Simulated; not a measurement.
## Cu(111) / 1 layer Rh(111) / Cu(111): resistance against film thickness

How does the resistance across the layers grow with the film in Cu(111) / 1 layer Rh(111) / Cu(111)?

Method: plane-wave DFT, PBEsol, PAW files; ballistic transport by layer matching (Landauer), zero bias.

**1. The starting structure**

The cell holds 9 atoms: 8 Cu and 1 Rh. Its edges and angles: a = 2.556 Å, b = 2.556 Å, c = 19.127 Å, α = 90.0°, β = 90.0°, γ = 120.0°. It derives from Cu and Rh. Regions: lead, 8 atoms (8 Cu); films, 1 atom (1 Rh). The structure is stacked along c, and the current runs across the ab planes.

**2. With 1 layer**

The film is laid into the lead at the lead's in-plane lattice, and the cell closes on the lead's own image. The mesh across the current, 32×32, is finer than the density's, because channels open and close sharply across the zone. Energies from -1 to 1 eV in steps of 0.036 eV cover the slope of the Fermi function at 300 K, so the program can form a conductance.

The input, input.yaml:

```yaml
crystal:
  lattice:
    - [2.5561627297, 0.0, 0.0]
    - [-1.2780813649, 2.2137018601, 0.0]
    - [0.0, 0.0, 19.127005172]
  atoms:
    - { symbol: Cu, position: [0.0, 0.0, 0.0545589367] }
    - { symbol: Cu, position: [0.3333333333, 0.6666666667, 0.1636768101] }
    - { symbol: Cu, position: [0.6666666667, 0.3333333333, 0.2727946835] }
    - { symbol: Cu, position: [0.0, 0.0, 0.3819125569] }
    - { symbol: Rh, position: [0.3333333333, 0.6666666667, 0.5] }
    - { symbol: Cu, position: [0.6666666667, 0.3333333333, 0.6180874431] }
    - { symbol: Cu, position: [0.0, 0.0, 0.7272053165] }
    - { symbol: Cu, position: [0.3333333333, 0.6666666667, 0.8363231899] }
    - { symbol: Cu, position: [0.6666666667, 0.3333333333, 0.9454410633] }
kpoints:
  mp_grid: { grid: [17, 17, 2] }
hamiltonian:
  xc: pbesol
scf:
  occupations: { method: fermi_dirac, width: 0.1 }
output:
  transmission: { leads: [[0, 1]], kmesh: [32, 32], e_range: [-1.0, 1.0], de: 0.036 }
  write_potential: true
  write_density: true
  volumetric_format: npy
  elf: true
```

Started as:

```console
$ dft run input.yaml --threads 4 --pin off --max-ram 8192MiB --backend cpu --events-out ev --progress --plain --runs-dir out
```

Numbers of over 12 decimals in the logs are rounded to 6 here.

What it wrote:

```text
Engine: dft, aarch64-unknown-linux-gnu
Pseudopotentials: kind: paw
Pseudopotential: Cu, paw, valence charge 19, recommended cutoff 420 eV (normal), Cu.paw
Pseudopotential: Rh, paw, valence charge 17, recommended cutoff 420 eV (normal), Rh.paw
Functional definition: PBEsol
  exchange = pbesol_x
  correlation = pbesol_c
Crystal: 9 atoms, lattice volume = 108.232 Å³
Basis set: ecut = 420 eV, 2169 PW (Γ)
Bands: 102, of which v1, the nominal top of the filled ones, is band 85 counted from 1 (84 counted from 0)
Symmetry: 12 space group operations
Space group: P-3m1 (ITA 164), of the structure as read, at distance tolerance 4.8e-5 Å
k-points: 66 of 578
Non-local potential: Cu, projectors of the file, l = 0: 3, l = 1: 2, l = 2: 3, l = 3: 1
Non-local potential: Rh, projectors of the file, l = 0: 3, l = 1: 2, l = 2: 2, l = 3: 1
PAW form: soft (Blöchl's): semilocal exchange-correlation on the pseudo side does not see the compensation charge
PAW frozen core: Cu, regenerated for the run's functional, and the local potential with it (the file was generated under x = pbe(κ = 0.804, μ = 0.219515), c = pbe(β = 0.066725))
PAW frozen core: Rh, regenerated for the run's functional, and the local potential with it (the file was generated under x = pbe(κ = 0.804, μ = 0.219515), c = pbe(β = 0.066725))
PAW one-centre angular grid: Cu, 590 points (default); XC on 64 Gauss nodes
PAW one-centre angular grid: Rh, 590 points (default); XC on 64 Gauss nodes
Initial density: superposition of atomic densities (neutral atoms: chi_scale 0, normalization atom), corrected by the library's trained network
Initial wavefunctions: pseudopotential atomic-orbital guess
Functional: x = pbesol(κ = 0.804, μ = 0.123457), c = pbesol(β = 0.046)
SCF iter   1: F=—  HF=-59048.768301 eV  |F-HF|=—  |Δ(HF+E_count)|=         —  Δρ=2.17e-2  dr2=1.62e0  ethr=1.77e-3  ⟨swp⟩=5.1  Hψ=21374  notcnv=0  defer=277
preconditioner: auto → Kerker (q_TF=auto, 2.939 Å⁻¹)  [metal: Δε(μ)=0.025 eV  Ē_g=10.165 eV  σ=0.100 eV  W_gap=0.06  n_scr=46 (ndim 8)  ℏωp=35.2 eV  f_vac=0.000  D(μ)=4.35/eV (n_scr^D=16)]
SCF iter   2: F=—  HF=-59048.706124 eV  |F-HF|=—  |Δ(HF+E_count)|=   6.22e-2  Δρ=5.70e-3  dr2=6.54e-1  ethr=9.61e-4  ⟨swp⟩=2.0  Hψ=8298  notcnv=0  defer=528
SCF iter   3: F=—  HF=-59048.698110 eV  |F-HF|=—  |Δ(HF+E_count)|=   8.01e-3  Δρ=3.18e-3  dr2=1.47e-1  ethr=3.87e-4  ⟨swp⟩=1.0  Hψ=6204  notcnv=0  defer=528
SCF iter   4: F=—  HF=-59048.695125 eV  |F-HF|=—  |Δ(HF+E_count)|=   2.98e-3  Δρ=1.36e-3  dr2=3.15e-2  ethr=8.67e-5  ⟨swp⟩=1.0  Hψ=6204  notcnv=0  defer=528
SCF iter   5: F=—  HF=-59048.694531 eV  |F-HF|=—  |Δ(HF+E_count)|=   5.95e-4  Δρ=6.30e-4  dr2=3.73e-3  ethr=1.87e-5  ⟨swp⟩=1.0  Hψ=6204  notcnv=0  defer=528
SCF iter   6: F=—  HF=-59048.694464 eV  |F-HF|=—  |Δ(HF+E_count)|=   6.71e-5  Δρ=9.56e-4  dr2=2.50e-3  ethr=2.21e-6  ⟨swp⟩=2.6  Hψ=9199  notcnv=0  defer=528
SCF iter   7: F=—  HF=-59048.694318 eV  |F-HF|=—  |Δ(HF+E_count)|=   1.45e-4  Δρ=9.56e-5  dr2=4.92e-5  ethr=1.48e-6  ⟨swp⟩=1.0  Hψ=6250  notcnv=0  defer=528
SCF iter   8: F=—  HF=-59048.694327 eV  |F-HF|=—  |Δ(HF+E_count)|=   8.10e-6  Δρ=6.77e-5  dr2=1.56e-5  ethr=2.91e-8  ⟨swp⟩=2.3  Hψ=10036  notcnv=0  defer=528
SCF iter   9: F=—  HF=-59048.694326 eV  |F-HF|=—  |Δ(HF+E_count)|=   8.51e-7  Δρ=2.58e-5  dr2=1.77e-6  ethr=9.22e-9  ⟨swp⟩=1.4  Hψ=6296  notcnv=0  defer=528
SCF iter  10: F=—  HF=-59048.694326 eV  |F-HF|=—  |Δ(HF+E_count)|=   4.01e-8  Δρ=2.67e-5  dr2=1.03e-6  ethr=1.05e-9  ⟨swp⟩=2.1  Hψ=10276  notcnv=0  defer=528
SCF iter  11: F=-59048.694325 eV  HF=-59048.694326 eV  |F-HF|=6.47e-8  |Δ(HF+E_count)|=   1.17e-7  Δρ=5.53e-6  dr2=6.19e-8  ethr=5.92e-11  ⟨swp⟩=7.0  Hψ=28198  notcnv=0
SCF 1 converged in 11 iterations: F = -59048.694325 eV  dr2 = 6.19e-8
  greatest PAW one-centre occupation: 1.000 electrons in one spin orbital (limit 2), on the Cu atom at site 5 (counted from 0), in its partial waves of l = 0
transmission: 287 of 2856 steps passed
transmission: 575 of 2856 steps passed
[...]
transmission: 2856 of 2856 steps passed
SCF converged after 11 iterations
Free energy (F): -59048.694325 eV
Harris-Foulkes:  -59048.694326 eV  (|F-HF|=6.47e-8)
Internal energy: -59048.561516 eV  (E = F + TS)
E sigma→0 (E₀):  -59048.627921 eV
Entropy (-TS):   -0.132809 eV (-14.757 meV/atom)
Fermi energy:    17.242918 eV
--- Per-component energies (eV) ---
  E_band       = -2951.795093
  E_kinetic    = 2974.875851
  E_local      = -35012.217930  (includes V_loc(G=0)·N_el)
  E_nonlocal   = 3489.973684
  E_hartree    = 15332.281857
  E_xc         = -932.632147
  E_vxc        = -1200.829927  (∫ρ·V_xc dr)
  E_paw        = -16535.158957  (= ΣΔE_a)
  E_vpaw       = -3868.151817  (= ΣTr[D̂ρ^β])
  E_aug_tail   = 0.002955  (compensation charges beyond the density's cutoff)
  E_ewald      = -28367.612647
  E_core_change = 1.925817  (= ΣΔE_core)
  E_smearing   = -0.132809  (= −TS)
  E_closure    = 0.000000  (closes the sum)
  Σ components = -59048.694325   (vs F -59048.694325, Δ=0.00e0)
--- Band table (eV; the first three rows and the last of 66) ---
  k-point 0: bands = [... 81 lower, 15.4385, 15.5836, 15.5836, 15.6208, 15.6208, 15.7181, 15.8487, 17.4802, ... 13 higher]
  k-point 1: bands = [... 81 lower, 15.4709, 15.4709, 15.5680, 15.5680, 15.6260, 15.6260, 16.2734, 17.4802, ... 13 higher]
  k-point 2: bands = [... 81 lower, 15.4117, 15.4533, 15.5889, 15.5889, 15.6239, 16.1209, 16.3653, 17.4560, ... 13 higher]
  k-point 65: bands = [... 81 lower, 19.9582, 19.9651, 20.0915, 20.3681, 20.5696, 21.0940, 21.2571, 21.7210, ... 13 higher]
--- Transmission ---
  basis      : 55 plane waves across, 28 finite elements along
  points     : 102, standing for a mesh of 32 x 32
  filling    : by the input's occupations and mesh, since the crystals that have channels conduct as metals do. If one of these is a semiconductor, that mesh has misplaced its level
  energies   : 56 from -1.000000 to 0.980000 eV about the Fermi level, 0.036000 eV apart; the leads are filled to 0.000000 eV, and channels, transmission and decay are at 0.008000 eV
  crystal 0  : Cu1, at the sites [0, 1], period 2.0871 Å, over 16.70 Å; its Hamiltonian steps by up to 7.7 meV
    offset         : up to 0.0000 Å between an atom of the period and one for which it stands
    filled         : 19.2 meV over the level at which it is neutral
    channels       : 7.880859e-1 a spin
    conductance    : 1.0809e15 S/m² at 300 K; may be off by some 0.0 % by where its bands' edges are placed, 2.9 % from the k-mesh, 0.1 % from the distance to neutral
    slowest decay  : 0.0522 /Å at (0.0938, 0.0000)
  junction   : crystal 0 to crystal 0, 0.70 to 17.74 Å
    transmission   : 6.140725e-1 a spin
    conductance    : 8.3320e14 S/m² at 300 K (7.8438e14 on every other point, 8.3609e14 on every other energy)
    error estimate : 0.3 % from the energy spacing and 0.0 % from band edges of the leads and from resonances (wavevectors taken as independent; lower de), 4.1 % from the k-mesh, 2.2 % from the steps of its leads' Hamiltonians or their offsets (lay more layers), 1.1 % from the distance to neutral
    resistance     : 2.7507e-4 Ω µm² beyond half of each lead's own
```

It took 77 s on 4 threads of Arm Neoverse V1, shared host; peak memory 0.87 GiB; 4.8 min of CPU time.

This step gave:

```yaml
free_energy: -59048.6943 eV
energy_at_zero_smearing: -59048.6279 eV
fermi_energy: 17.24 eV
cell_area: 5.659 Å²
step_of_the_lead_s_potential: 7.7 meV
ballistic_conductance_of_the_lead: 1.08e15 S/m²
estimated_errors_of_the_lead_s_conductance: 0, 2.9, 0.1 % (band edges, k-mesh, distance from neutral)
lead_conductance_per_cell: 0.7894 G₀
conductance_of_the_junction: 8.33e14 S/m²
junction_conductance_per_cell: 0.6085 G₀
estimated_errors_of_the_junction_s_conductance: 0.3, 0, 4.1, 2.2, 1.1 % (energy step, band edges, k-mesh, leads' steps, distance from neutral)
area_resistance_that_the_stack_adds_contact_term_taken_off_spin_by_spin: 0.2751 fΩ m²
```

Per spin. The transmission, zone mean by energy, zero at the Fermi level:

```tsv
energy (eV)	transmission, zone mean
-1.000	0.447
-0.928	0.465
-0.856	0.486
-0.784	0.485
-0.712	0.497
-0.676	0.485
-0.604	0.502
-0.532	0.487
-0.460	0.496
-0.388	0.545
-0.316	0.557
-0.244	0.573
-0.172	0.589
-0.100	0.595
-0.064	0.602
-0.028	0.577
0.008	0.614
0.080	0.648
0.116	0.659
0.152	0.656
0.224	0.644
0.296	0.632
0.368	0.609
0.440	0.589
0.512	0.601
0.584	0.611
0.620	0.612
0.656	0.611
0.692	0.608
0.764	0.594
0.836	0.567
0.908	0.564
0.980	0.564
```

Per spin. Open channels, zone mean, lead against energy, zero at the Fermi level:

energy (eV), open channels, zone mean, lead and a bar from the least value:
```
   -1.000      0.647 
   -0.964      0.671 ###
   -0.892      0.665 ##
   -0.856      0.677 ####
   -0.784      0.688 ######
   -0.748      0.712 #########
   -0.676      0.724 ###########
   -0.640      0.724 ###########
   -0.568      0.735 #############
   -0.532      0.735 #############
   -0.460      0.741 #############
   -0.424      0.741 #############
   -0.352      0.765 #################
   -0.316      0.782 ###################
   -0.244      0.794 #####################
   -0.208      0.782 ###################
   -0.136      0.782 ###################
   -0.100      0.782 ###################
   -0.028      0.788 ####################
    0.008      0.788 ####################
    0.080      0.800 ######################
    0.116      0.812 #######################
    0.188      0.835 ###########################
    0.224      0.835 ###########################
    0.296      0.823 #########################
    0.332      0.823 #########################
    0.404      0.823 #########################
    0.440      0.817 ########################
    0.512      0.829 ##########################
    0.548      0.829 ##########################
    0.620      0.817 ########################
    0.656      0.817 ########################
    0.728      0.858 ##############################
    0.764      0.847 ############################
    0.836      0.847 ############################
    0.872      0.847 ############################
    0.944      0.847 ############################
    0.980      0.841 ############################
```

Transmission over k1 and k2. At 0.0080 eV from the Fermi level.

Ten even steps from '0' (0.000) to '9' (1.000), each cell a mean:
```
99994888888884999999000000000069
99999999999999999999000000000003
24899999999999999994200000000000
48999998864446889999862000000000
48999979988889999799997400000000
48999969989999998986999862000000
48999919986533356898389997400000
28999909993321123469945999850000
74999939991210000123997599992777
99999979993200000001289988999999
99999999986410000000247898999999
99999997999621000000023999799999
99995999869971100000021999599995
20000799993799432101232999199997
40000168999559975421245999099998
40000004799985998888898899499998
40000000268999889999999999799998
40000000004799999785333587999998
20000000000256999999999999999995
70000000000008999999999999999998
99300000000009999997888888896999
99960222222209999997355555551999
```
Columns: k1 (b1) from -0.5 to 0.469; rows upwards: k2 (b2) from -0.5 to 0.469.

Open channels over k1 and k2. At 0.0080 eV from the Fermi level.

Values, 12 rows by 16 columns, each cell a mean:
```
1.00 1.00 1.00 1.00 1.00 1.00 1.00 1.00 1.00 1.00 0.31 0.00 0.00 0.00 0.19 0.69
1.00 1.00 1.00 1.00 1.00 1.00 1.00 1.00 1.00 1.00 0.75 0.06 0.00 0.00 0.00 0.06
1.00 1.00 1.00 1.00 1.00 1.00 1.00 1.00 1.00 1.00 1.00 0.88 0.19 0.00 0.00 0.00
1.00 1.00 1.00 1.00 1.00 1.00 1.00 1.00 1.00 1.00 1.00 1.00 1.00 0.44 0.00 0.00
1.00 1.00 1.00 1.00 1.00 1.00 0.75 0.50 0.69 1.00 1.00 1.00 1.00 1.00 0.88 0.69
1.00 1.00 1.00 1.00 1.00 1.00 0.50 0.00 0.00 0.44 1.00 1.00 1.00 1.00 1.00 1.00
1.00 1.00 1.00 1.00 1.00 1.00 1.00 0.44 0.00 0.00 1.00 1.00 1.00 1.00 1.00 1.00
0.75 0.31 0.69 1.00 1.00 1.00 1.00 1.00 0.88 0.88 1.00 1.00 1.00 1.00 1.00 1.00
0.50 0.00 0.00 0.44 1.00 1.00 1.00 1.00 1.00 1.00 1.00 1.00 1.00 1.00 1.00 1.00
0.50 0.00 0.00 0.00 0.19 0.88 1.00 1.00 1.00 1.00 1.00 1.00 1.00 1.00 1.00 1.00
0.75 0.00 0.00 0.00 0.00 0.06 0.94 1.00 1.00 1.00 1.00 1.00 1.00 1.00 1.00 1.00
1.00 0.75 0.38 0.38 0.38 0.38 0.88 1.00 1.00 1.00 1.00 1.00 1.00 1.00 1.00 1.00
```
Columns: k1 (b1) from -0.5 to 0.469; rows upwards: k2 (b2) from -0.5 to 0.469.

Electrostatic potential energy in the ca plane at fractional y = 0.667, with atoms of Cu and Rh within 0.2 Å of it. With pseudopotentials it is smooth inside the atoms' cores, unlike the true potential.

Ten even steps from '0' (-41 eV) to '9' (20 eV), each cell a mean:
```
86679999999975689865799998899976689975689999
86689999999975689865799988899976689975699999
97789986789987899987899864589987799987899876
99999841259999999999999610059999999999999621
99999720038999999999998300028999999999998400
99999710038999999999998300028999999999998400
99999841259999999999999610059999999999999621
97789976689987899987899853589987899987899866
```
Columns run along c (16.0 Å, from fractional 0.02 to 0.86 of the cell; values clipped at the 3rd and 97th percentile), rows up along a (2.6 Å). Atoms in or near the plane, at fractional coordinates: Cu at (0.16, 0.33), Rh at (0.50, 0.33), Cu at (0.84, 0.33).

Valence density in the ca plane at fractional y = 0.667, with atoms of Cu and Rh within 0.2 Å of it. It is the smooth field of the valence electrons, not physical close to the nuclei.

Ten steps, logarithmic in the rise over the least value, from '0' (0 e/Å³) to '9' (43 e/Å³), each cell a mean:
```
12210000000022200122100011100012210023200000
12210000000023200122100011100012210022200000
01100012210011100011100123210011100011100022
00000146630000000000000256531000000000000257
00000269841000000000001367641000000000000489
00000269951000000000001467641000000000000489
00000146630000000000000256531000000000000257
01100012210011100011100133310001100011100122
```
Columns run along c (16.0 Å, from fractional 0.02 to 0.86 of the cell), rows up along a (2.6 Å). Atoms in or near the plane, at fractional coordinates: Cu at (0.16, 0.33), Rh at (0.50, 0.33), Cu at (0.84, 0.33).

ELF in the ca plane at fractional y = 0.667, with atoms of Cu and Rh within 0.2 Å of it. It is the smooth field of the valence electrons, not physical close to the nuclei.

Ten even steps from '0' (0.16) to '9' (0.80), each cell a mean:
```
00000100011000000000001111111000000000000100
00000100011000000000001111111000000000000100
00000000000000001000001124311000000000000000
00001013200100001000011378731100001000010023
11111038710111111111111589951111111111110169
11111039710111111111111589951111111111110169
00001013200100001000011378731100001000010023
00000000000000001000001134311000000000000000
```
Columns run along c (16.0 Å, from fractional 0.02 to 0.86 of the cell), rows up along a (2.6 Å). Atoms in or near the plane, at fractional coordinates: Cu at (0.16, 0.33), Rh at (0.50, 0.33), Cu at (0.84, 0.33).

The lead's potential steps by 7.7 meV from period to period, small in itself. The program estimates the junction's conductance to 4.1 % from the k-mesh, 1.1 % from the leads' distance from neutral and 2.2 % from their steps.

By hand: 1/G − 1/G_lead = 1/0.8332 − 1/1.081 = 0.275 fΩ m² with G in 10¹⁵ S/m².

**3. With 3 layers, film layers 3**

The stack now holds 3 film layers; the k-mesh follows the cell, and the energies span -0.27 to 0.27 eV.

System of this step: Cu(111) / 3 layers Rh(111) / Cu(111). The cell holds 11 atoms: 8 Cu and 3 Rh. Its edges and angles: a = 2.556 Å, b = 2.556 Å, c = 24.033 Å, α = 87.0°, β = 93.0°, γ = 120.0°. It derives from Cu and Rh. Regions: lead, 8 atoms (8 Cu); films, 3 atoms (3 Rh). The structure is stacked along c, and the current runs across the ab planes.

The input, input.yaml:

```yaml
crystal:
  lattice:
    - [2.5561627297, 0.0, 0.0]
    - [-1.2780813649, 2.2137018601, 0.0]
    - [-1.2780813649, 0.73790062, 23.9874454502]
  atoms:
    - { symbol: Cu, position: [0.0145013227, 0.9854986773, 0.0435039682] }
    - { symbol: Cu, position: [0.3768373016, 0.6231626984, 0.1305119047] }
    - { symbol: Cu, position: [0.7391732804, 0.2608267196, 0.2175198411] }
    - { symbol: Cu, position: [0.1015092592, 0.8984907408, 0.3045277775] }
    - { symbol: Rh, position: [0.4662292768, 0.5337707232, 0.3986878305] }
    - { symbol: Rh, position: [0.8333333333, 0.1666666667, 0.5] }
    - { symbol: Rh, position: [0.2004373898, 0.7995626102, 0.6013121695] }
    - { symbol: Cu, position: [0.5651574075, 0.4348425925, 0.6954722225] }
    - { symbol: Cu, position: [0.9274933863, 0.0725066137, 0.7824801589] }
    - { symbol: Cu, position: [0.2898293651, 0.7101706349, 0.8694880953] }
    - { symbol: Cu, position: [0.6521653439, 0.3478346561, 0.9564960318] }
kpoints:
  mp_grid: { grid: [17, 17, 2] }
hamiltonian:
  xc: pbesol
scf:
  occupations: { method: fermi_dirac, width: 0.1 }
output:
  transmission:
    leads: [[0, 1]]
    kmesh: [32, 32]
    e_range: [-0.27, 0.27]
    de: 0.036
  write_potential: true
  write_density: true
  volumetric_format: npy
```

What it wrote:

```text
[...]
--- Transmission ---
  basis      : 55 plane waves across, 36 finite elements along
  points     : 273, standing for a mesh of 32 x 32
[...]
filled         : 19.1 meV over the level at which it is neutral
    channels       : 7.880859e-1 a spin
[...]
slowest decay  : 0.0563 /Å at (-0.0938, 0.0938)
  junction   : crystal 0 to crystal 0, 0.70 to 22.60 Å
    transmission   : 6.393439e-1 a spin
[...]
resistance     : 2.4627e-4 Ω µm² beyond half of each lead's own
[key lines of the parts left out:]
SCF converged after 12 iterations
Free energy (F): -71725.688943 eV
Fermi energy:    18.241549 eV
```

Wall time 2.2 min (4 threads); peak memory 1.9 GiB; 8.1 min of CPU time.

Numbers from this step:

| Quantity | Value |
| --- | --- |
| free energy | -71725.6889 eV |
| energy at zero smearing | -71725.5679 eV |
| Fermi energy | 18.24 eV |
| step of the lead's potential | 9 meV |
| conductance of the junction | 8.54e14 S/m² |
| junction conductance per cell | 0.6234 G₀ |
| estimated errors of the junction's conductance | 0.2, 0, 2.2, 2.4, 0.7 % (energy step, band edges, k-mesh, leads' steps, distance from neutral) |
| area resistance that the stack adds (contact term taken off, spin by spin) | 0.2463 fΩ m² |

Per spin. The transmission, zone mean by energy, zero at the Fermi level:

```tsv
energy (eV)	transmission, zone mean
-0.270	0.564
-0.234	0.562
-0.198	0.568
-0.162	0.572
-0.126	0.586
-0.090	0.584
-0.054	0.618
-0.018	0.619
0.018	0.639
0.054	0.633
0.090	0.631
0.126	0.625
0.162	0.627
0.198	0.596
0.234	0.586
0.270	0.574
```

The conductance of the junction is 8.5e14 S/m², 2.5 % over the 8.3e14 S/m² of the last finished run, within the error estimates, leads' steps apart, of 4.1 and 2.2 %.

(Part 1 of 2 ends here.)

[Logs are printed without paths, hosts, clocks, repeated set-up lines and the standing remarks that a program may print on its own settings, such as how far it seeks lower states.]

[Hosts, paths, dates, database ids (printed as entryN), source tags and the programs' standing remarks are cut or masked in the printed files.]
